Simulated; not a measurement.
TaCl₂F, before and after

The guess for TaCl₂F was proposed by analogy with related compounds (C2/m, No. 12). Its size is a guess.

start.cif

```cif
data_structure
_symmetry_space_group_name_H-M 'C2/m'
_symmetry_Int_Tables_number 12
_cell_length_a 6.0000
_cell_length_b 10.2000
_cell_length_c 5.7000
_cell_angle_alpha 90.000
_cell_angle_beta 108.000
_cell_angle_gamma 90.000
_cell_volume 331.77
loop_
_atom_site_label
_atom_site_type_symbol
_atom_site_symmetry_multiplicity
_atom_site_Wyckoff_symbol
_atom_site_fract_x
_atom_site_fract_y
_atom_site_fract_z
_atom_site_occupancy
Ta1 Ta 4 g 0.50000 0.35500 0.00000 1
Cl1 Cl 8 j 0.75000 0.82500 0.22500 1
F1 F 4 i 0.20000 0.00000 0.20000 1
```

Theory: DFT PBE, scalar-relativistic, plane waves, PAW. Cutoff 420 eV, Gaussian smearing, Γ-centred meshes. Cell and atoms relax first on a coarse mesh, the cell is then made exact in the group found at 0.06 to 0.08 Å, and last on a converged mesh; the steps can't lower the symmetry of their start. No spin polarisation.

end.cif

```cif
data_structure
_symmetry_space_group_name_H-M 'C2/m'
_symmetry_Int_Tables_number 12
_cell_length_a 6.1748
_cell_length_b 9.3104
_cell_length_c 6.9950
_cell_angle_alpha 90.000
_cell_angle_beta 104.124
_cell_angle_gamma 90.000
_cell_volume 389.98
loop_
_atom_site_label
_atom_site_type_symbol
_atom_site_symmetry_multiplicity
_atom_site_Wyckoff_symbol
_atom_site_fract_x
_atom_site_fract_y
_atom_site_fract_z
_atom_site_occupancy
Ta1 Ta 4 g 0.50000 0.36576 0.00000 1
Cl1 Cl 8 j 0.74080 0.82686 0.21273 1
F1 F 4 i 0.22107 0.00000 0.19531 1
```

The symmetry stays C2/m (No. 12). The volume per atom grows by 17.5 %, from 20.7 to 24.4 Å³. The shortest distance goes from 2.02 Å (Ta–F) to 2.09 Å (Ta–F).

```
Volume per atom                          : 24.4 Å³
Density                                  : 4.6 g/cm³
Energy over the elements                 : −1.639 eV/atom
Gap on the 6×6×4 mesh of the 8-atom cell : 0.69 eV
```

Energies over the elements count from the elements' standard structures at the same level (Cl₂, F₂ as molecules), with no fitted energy shifts.

The last run used Gaussian smearing of 0.02 eV. Weakly bound directions are ill-defined at this level, which has no dispersion term. Spin–orbit coupling, which can matter for Ta, is left out. Kohn–Sham gaps at this level usually fall short of measured ones. A later test with randomly moved atoms came back to the same energy, though modes that don't fit the test's cell weren't probed. Another cell of the same search, in C2/m, lies 94 meV/atom lower, so this cell isn't the stable form at this level.

Cost: 4 of the runs behind this (PBE cell relaxation; inputs of 8 atoms) took 48 s to 16 min of wall time each, on one thread of Arm Neoverse V1. Launch command: `dft run input.yaml --threads 1 --pin off --max-ram 2560MiB --backend cpu --events-out ev --progress --plain --runs-dir out`. The hosts were shared with other jobs. The program was a development build.
